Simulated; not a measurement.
# Energy ranking of Zn₂CdO₃ structures

Method: DFT PBE, scalar-relativistic, plane waves, PAW. All cells share a 420 eV cutoff and Γ-centred k meshes spaced at most about 0.3 Å⁻¹ (about 0.25 or finer for metals, 2π included). No spin polarisation.

Formation energies are uncorrected and refer to the elements' standard structures at the same level (O₂ as a molecule).

These are static total energies at zero pressure. Larger cells and other orderings weren't all tried, so the list isn't exhaustive. Kohn–Sham gaps at this level usually fall short of measured ones. The zero gap of I4/mmm may come from the functional, which often closes small gaps.

Invented guesses were relaxed alike, and ends that match in structure were merged. ΔE counts from the first row. Coordination counts O atoms around Cd and Zn (those within 1.25 times the shortest such distance or 1.15 times the sum of covalent radii, 1.27 where that leaves under three; a plus sign parts nearer from farther groups). The ends were matched against large subsets of the Crystallography Open Database and the Materials Project, so a missing match doesn't prove that a structure is unreported.

| # | reached from | type and space group | atoms | Å³/atom | coordination | ΔE (meV/atom) | gap on mesh (eV) | in databases | checks |
| --- | --- | --- | --- | --- | --- | --- | --- | --- | --- |
| 1 | Zn and Cd ordered on zinc blende sites | I-4m2 (No. 119) | 6 | 13.7 | Zn 4, Cd 4 | 0 | 0.16 | no match | - |
| 2 | Zn and Cd ordered on wurtzite sites | P6_3mc (No. 186) | 12 | 13.7 | Zn 4, Cd 4 | 14 | 0.16 | no match | - |
| 3 | Zn and Cd ordered on zinc blende sites | P3m1 (No. 156) | 6 | 13.7 | Zn 4, Cd 4 | 21 | 0.11 | no match | no imaginary mode at Γ (other wave vectors untested) |
| 4 | Zn and Cd ordered on rock salt sites | P-3m1 (No. 164) | 6 | 11.2 | Zn 6, Cd 6 | 106 | 0.13 | no match | - |
| 5 | Zn and Cd ordered on rock salt sites | I4/mmm (No. 139) | 6 | 11.4 | Zn 1+5, Cd 6 | 142 | 0.00 | no match | - |

The lowest: Space group I-4m2 (No. 119), tetragonal, a = 3.363 Å, c = 14.520 Å. Zn has 4 O at 2.01 Å; Cd is surrounded by 4 O at 2.21 Å; O on a site of symmetry 2mm has 2 Zn at 2.01 Å and 2 Cd at 2.21 Å; O on a site of symmetry -4m2 is surrounded by 4 Zn at 2.01 Å. Its energy over the elements is −1.259 eV/atom. It lies below the elements, which doesn't yet make it stable against other compounds or structures. An observed structure of this formula, if there is one, may be missing.

```cif
data_structure
_symmetry_space_group_name_H-M 'I-4m2'
_symmetry_Int_Tables_number 119
_cell_length_a 3.3632
_cell_length_b 3.3632
_cell_length_c 14.5197
_cell_angle_alpha 90.000
_cell_angle_beta 90.000
_cell_angle_gamma 90.000
_cell_volume 164.23
loop_
_atom_site_label
_atom_site_type_symbol
_atom_site_symmetry_multiplicity
_atom_site_Wyckoff_symbol
_atom_site_fract_x
_atom_site_fract_y
_atom_site_fract_z
_atom_site_occupancy
Zn1 Zn 4 e 0.50000 0.50000 0.32571 1
Cd1 Cd 2 b 0.50000 0.50000 0.00000 1
O1 O 4 f 0.50000 0.00000 0.40126 1
O2 O 2 c 0.00000 0.50000 0.25000 1
```

The second: Space group P6_3mc (No. 186), hexagonal, a = 3.374 Å, c = 16.706 Å. Zn on its first site has 4 O at 1.97–2.04 Å; Zn on its second site has 4 O at 1.99–2.04 Å; Cd has 4 O at 2.17–2.23 Å; O on its first site is surrounded by 1 Zn at 1.97 Å and 3 Cd at 2.17 Å; 2 more sites not described. Counting O atoms around Cd and Zn, the first and the second both have Zn 4, Cd 4. Cells relaxed within their symmetry can be saddle points.

```
Zn Cd O
1.0
     3.37440    0.00000    0.00000
    -1.68720    2.92232    0.00000
     0.00000    0.00000   16.70589
Zn Cd O
4 2 6
Direct
  0.33333 0.66667 0.99524
  0.33333 0.66667 0.34019
  0.66667 0.33333 0.49524
  0.66667 0.33333 0.84019
  0.33333 0.66667 0.67038
  0.66667 0.33333 0.17038
  0.33333 0.66667 0.11315
  0.33333 0.66667 0.45920
  0.33333 0.66667 0.80394
  0.66667 0.33333 0.30394
  0.66667 0.33333 0.61315
  0.66667 0.33333 0.95920
```

Some structure types and database cells were kept out of the candidates from the start, so a known form may be missing.
